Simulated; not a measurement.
All numbers below come from DFT PBE, scalar-relativistic, plane waves, PAW. Cutoff 420 eV, Γ-centred meshes of about 0.25 Å⁻¹ or finer for metals and 0.3 Å⁻¹ for insulators (2π included), Gaussian smearing. No spin polarisation.

These are static total energies at zero pressure.

Two relaxed structures of SrTaO2:

A.

```
Sr Ta O
1.0
     4.03460    0.00000    0.00000
     0.00000    4.03460    0.00000
     0.00000    0.00000    8.07602
Sr Ta O
2 2 4
Direct
  0.50000 0.50000 0.74891
  0.50000 0.50000 0.25110
  0.00000 0.00000 0.00000
  0.00000 0.00000 0.50000
  0.50000 0.00000 0.00000
  0.00000 0.50000 0.00000
  0.00000 0.00000 0.25814
  0.00000 0.00000 0.74186
```

B.

```
Sr Ta O
1.0
     3.96549    0.00000    0.00000
     0.00000    3.96549    0.00000
     0.00000    0.00000   15.87106
Sr Ta O
4 4 8
Direct
  0.50000 0.00000 0.58269
  0.50000 0.00000 0.83046
  0.00000 0.50000 0.41731
  0.00000 0.50000 0.16954
  0.00000 0.50000 0.70406
  0.00000 0.50000 0.96838
  0.50000 0.00000 0.29594
  0.50000 0.00000 0.03162
  0.50000 0.50000 0.69964
  0.00000 0.00000 0.69964
  0.00000 0.50000 0.83008
  0.00000 0.50000 0.57193
  0.50000 0.50000 0.30036
  0.00000 0.00000 0.30036
  0.50000 0.00000 0.16992
  0.50000 0.00000 0.42807
```

Task: Which form is favoured at zero pressure, and by what margin per atom?

Result: B is lower, by 162 meV/atom. A has space group P4/mmm (No. 123), 16.4 Å³/atom and no gap on its mesh; B has space group P4/nmm (No. 129), 15.6 Å³/atom and no gap. Counting O atoms around Sr and Ta (those within 1.25 times the shortest such distance or 1.15 times the sum of covalent radii, 1.27 where that leaves under three; a plus sign parts nearer from farther groups; a slash parts the counts of unlike sites), A has Sr 8, Ta 2/6 and B has Sr 8/1+8, Ta 1/6. The denser one is the lower, and pressure would at first widen the difference. Both come from trial cells of a structure search.

These runs have no spin–orbit coupling, which can matter for Ta. Trial moments fell under 0.15 μB along the way in P4/mmm and P4/nmm; another start might hold them. B has imaginary phonons (to 26i cm⁻¹ on its k mesh, which matters in a metal), so it may be a saddle point. A kick in its own cell came back all the same. Other cells relaxed within their symmetry can be saddle points.

Wall-clock times, where recorded: PBE single point (4 runs, 8 to 16 atoms), 6.7 to 16 s each on one thread; PBE cell relaxation (2 runs, 8 to 16 atoms), 28 s to 2.4 min each on one thread; PBE phonon run, 17 min on 3 threads. They ran on AMD EPYC 9R45 (Zen 5). Launch command of the longest: `dft run input.yaml --threads 3 --pin off --max-ram 7680MiB --backend cpu --events-out ev --progress --plain --runs-dir out`. Each time covers all that its run computed. The hosts were shared with other jobs. The program was a development build.
